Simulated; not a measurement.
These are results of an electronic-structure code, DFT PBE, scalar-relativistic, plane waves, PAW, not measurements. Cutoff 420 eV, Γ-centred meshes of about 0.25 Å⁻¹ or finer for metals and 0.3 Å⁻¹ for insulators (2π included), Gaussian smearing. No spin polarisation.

Relaxed forms of SiC3:

Cell 1. Space group P6_3/mmc (No. 194), hexagonal, a = 5.635 Å, c = 7.271 Å. Si on its first site is surrounded by 3 C at 1.82 Å; Si on its second site is surrounded by 3 C at 1.82 Å; around C on its first site lie 2 C at 1.44 Å and 1 Si at 1.82 Å; around C on its second site lie 2 C at 1.44 Å and 1 Si at 1.82 Å.

Cell 2. Space group R-3m (No. 166), trigonal, a = 5.632 Å, c = 9.984 Å. Around Si lie 3 C at 1.88 Å and 1 Si at 2.46 Å; around C lie 2 C at 1.42 Å and 1 Si at 1.88 Å.

Problem. How do gap and energy differ between these forms?

Solution. Gaps on the mesh: 0.89 eV for cell 2, none for cell 1. Lowest in energy is cell 2; cell 1 lies 119 meV/atom higher. The lowest form also has the widest gap. Counting C atoms around Si (those within 1.25 times the shortest such distance or 1.15 times the sum of covalent radii, 1.27 where that leaves under three): cell 1 (P6_3/mmc, 12.5 Å³/atom) has Si 3 and C–C units of three or more atoms (shortest 1.44 Å); cell 2 (R-3m, 11.4 Å³/atom) has Si 3 and Si–Si pairs (shortest 2.46 Å) and C–C units of three or more atoms (shortest 1.42 Å).

Gaps are read on each cell's k mesh and can be smaller between its points; Kohn–Sham gaps at this level usually fall short of measured ones, and a small gap can close altogether. Even the lowest cell shown lies +0.31 eV/atom against the elements' standard structures at this level. No dispersion correction is applied, so the spacing and binding between layers, chains or molecules are poorly described (P6_3/mmc), and this can change margins and order among such cells. The zero gap of P6_3/mmc may come from the functional, which often closes small gaps, or the cell may be a true semimetal. Trial moments fell under 0.15 μB along the way in P6_3/mmc; another start might hold them. With atoms moved at random, cell 2 came back. Cell 1 had no clear such test and can be a saddle point. Some candidate types were left out of the draw beforehand, so a known form may be missing.

Wall-clock times, where recorded: PBE cell relaxation (2 runs, 8 to 16 atoms), 17 to 51 s each on one thread; PBE single point (2 runs, 16 atoms), 59 s each on one thread; PBE phonon run, 3.1 min on 3 threads. They ran on Arm Neoverse V2. Launch command of the longest: `dft run input.yaml --threads 3 --pin off --max-ram 7680MiB --backend cpu --events-out ev --progress --plain --runs-dir out`. This isn't a like-for-like benchmark. The hosts were shared, and the program was a development build.
